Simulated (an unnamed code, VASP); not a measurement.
# Two plane-wave programs on InSe

The input INCAR:

```
  PREC = Accurate
  ENCUT = 520
  EDIFF = 1E-7
  ISMEAR = 0
  SIGMA = 0.04
  LREAL = False
  LASPH = True
  NELM = 100
  ALGO = Fast
  ISIF = 2
  LWAVE = False
  LCHARG = False
  LDIPOL = True
  IDIPOL = 3
  DIPOL = 0.5 0.5 0.362
  GGA = PS
  IVDW = 13
  NBANDS = 27
```

File KPOINTS:

```
Automatic mesh
0
Gamma
  12 12 1
```

File POSCAR:

```
InSe
1.0
    3.8924619657      0.0000000000      0.0000000000
   -1.9462309829      3.3709709455      0.0000000000
    0.0000000000      0.0000000000     28.7600000000
Se In
2 2
Direct
    0.6666666667      0.3333333333      0.2678302487
    0.6666666667      0.3333333333      0.4563511750
    0.3333333333      0.6666666667      0.3142505151
    0.3333333333      0.6666666667      0.4100597258
```

Input for the unnamed code:

```yaml
crystal:
  lattice:
    - [3.8924619657, 0.0, 0.0]
    - [-1.9462309829, 3.3709709455, 0.0]
    - [0.0, 0.0, 28.76]
  atoms:
    - { symbol: Se, position: [0.6666666667, 0.3333333333, 0.2678302487] }
    - { symbol: In, position: [0.3333333333, 0.6666666667, 0.3142505151] }
    - { symbol: In, position: [0.3333333333, 0.6666666667, 0.4100597258] }
    - { symbol: Se, position: [0.6666666667, 0.3333333333, 0.456351175] }
basis:
  ecutwfc: 420
kpoints:
  mp_grid: { grid: [12, 12, 1] }
hamiltonian:
  xc: pbesol
  dispersion: d4
scf:
  occupations: { method: gaussian, width: 0.04 }
  n_extra_bands: 7
  max_iter: 160
output:
  forces: true
  eigenvalues: true
efield:
  axis: 3
  dipole_correction: true
```

Alike in both runs: task single point; functional PBEsol; dispersion D4; k mesh 12 × 12 × 1; occupations gaussian, width 0.04 eV; no spin polarisation.

```csv
,VASP,unnamed code
version,VASP 6.6.1,unnamed code
potentials or method,"VASP PAW PBE potentials, release 64 (Se, In_d)","scalar-relativistic, plane waves, PAW"
plane-wave cutoff (eV),520,420
valence electrons in the cell,38,58
```

|  | VASP | unnamed code | unnamed code less VASP |
| --- | --- | --- | --- |
| gap on the k mesh at the Fermi level (eV) | 2.08 | 2.09 | +0.009 |
| least direct gap on the mesh (eV) | 2.09 | 2.10 | +0.005 |
| rms of the force components (eV/Å) | 0.021 | 0.011 | -0.0099 |

The two sets of potentials don't hold the same shells in valence.

Caveats: the PAW data sets were made with another functional, which shifts forces and pressure a little (VASP); spin-orbit coupling is left out, which moves the levels of the heavy elements.

Run times:

- unnamed code: 14 s of wall time on 2 threads of an Intel Xeon Platinum 8259CL (Skylake/Cascade Lake), started by `dft run input.yaml --threads 2 --pin off --max-ram 5120MiB --backend cpu --events-out ev --progress --plain --runs-dir out`.

Each time is that of a single run on a host shared with other jobs, which can slow it. A run may also have computed things that aren't shown. The unnamed code was a development build. These times show the scale of the cost.
